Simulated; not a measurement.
This guess for Si3C2 is about to be relaxed.

```
CELL_PARAMETERS angstrom
3.82134 0.00000 0.00000
-1.91067 3.30938 0.00000
0.00000 0.00000 6.04313
ATOMIC_POSITIONS crystal
Si 0.66667 0.33333 0.35726
Si 0.33333 0.66667 0.64274
Si 0.00000 0.00000 0.00000
C 0.66667 0.33333 0.76704
C 0.33333 0.66667 0.23296
```

Level of theory: DFT PBE, scalar-relativistic, plane waves, PAW. Cutoff 420 eV, Gaussian smearing, Γ-centred meshes. Cell and atoms relax first on a coarse mesh and then on a finer one. In between, the cell is made exact in the group found at 0.06 Å. In metals the finer mesh still leaves noise of several meV/atom or more. The steps can't lower the symmetry of their start. No spin polarisation in the relaxation; trial moments died out in a coarse test.

A guess keeps its type if space group and coordination stay and the shape of the cell changes little (axis ratios within about 15 %, angles within 6°); the volume may change.

Task: Does this structure survive the relaxation?

Result: It doesn't keep its type. The symmetry stays P-3m1 (No. 164). The volume per atom shrinks by 12.6 %, from 15.3 to 13.4 Å³. The shortest distance goes from 2.33 Å (Si–C) to 1.79 Å (Si–C). The ratio c/a of the conventional cell changes by a factor of 1.64. Counting neighbours within 15 % of an atom's shortest distance, the start has C 7, Si 4/6 and the end C 3, Si 3/18. In detail, at the end Si on a site of symmetry 3m is surrounded by 3 C at 1.79 Å, 1 C at 2.79 Å and 9 Si at 3.10–3.12 Å; Si on a site of symmetry -3m has 12 Si at 3.10–3.12 Å and 6 C at 3.22 Å; C is surrounded by 3 Si at 1.79 Å, 1 Si at 2.79 Å, 9 C at 3.10–3.22 Å and 3 Si at 3.22 Å.

```
CELL_PARAMETERS angstrom
3.09931 0.00000 0.00000
-1.54966 2.68408 0.00000
0.00000 0.00000 8.02698
ATOMIC_POSITIONS crystal
Si 0.66667 0.33333 0.31849
Si 0.33333 0.66667 0.68151
Si 0.00000 0.00000 0.00000
C 0.66667 0.33333 0.66669
C 0.33333 0.66667 0.33331
```

The zero of energy is the elements' standard structures at the same level; no fitted shifts are applied.

Task: At what energy does it end?

Result: +0.58 eV/atom. It can't be a ground state, since the elements alone are lower.

The last run used a 12×12×6 mesh (in the run's order of axes) for its 5-atom cell and Gaussian smearing of 0.10 eV. Weakly bound directions are ill-defined at this level, which has no dispersion term. The reference form of C is held partly by dispersion forces, which this level lacks. A structure relaxed within its symmetry needn't be a true minimum.

In counts of neighbours, a slash parts the counts of unlike sites.

Wall-clock times with 5 atoms in the input, where recorded: PBE single point (3 runs), 2.9 to 12 s each; PBE cell relaxation (2 runs), 54 s to 2 min each. They ran on one thread of Arm Neoverse N1. Launch command: `dft run input.yaml --threads 1 --pin off --max-ram 2560MiB --backend cpu --events-out ev --progress --plain --runs-dir out`. This isn't a like-for-like benchmark. The hosts were shared with other jobs. The program was a development build.
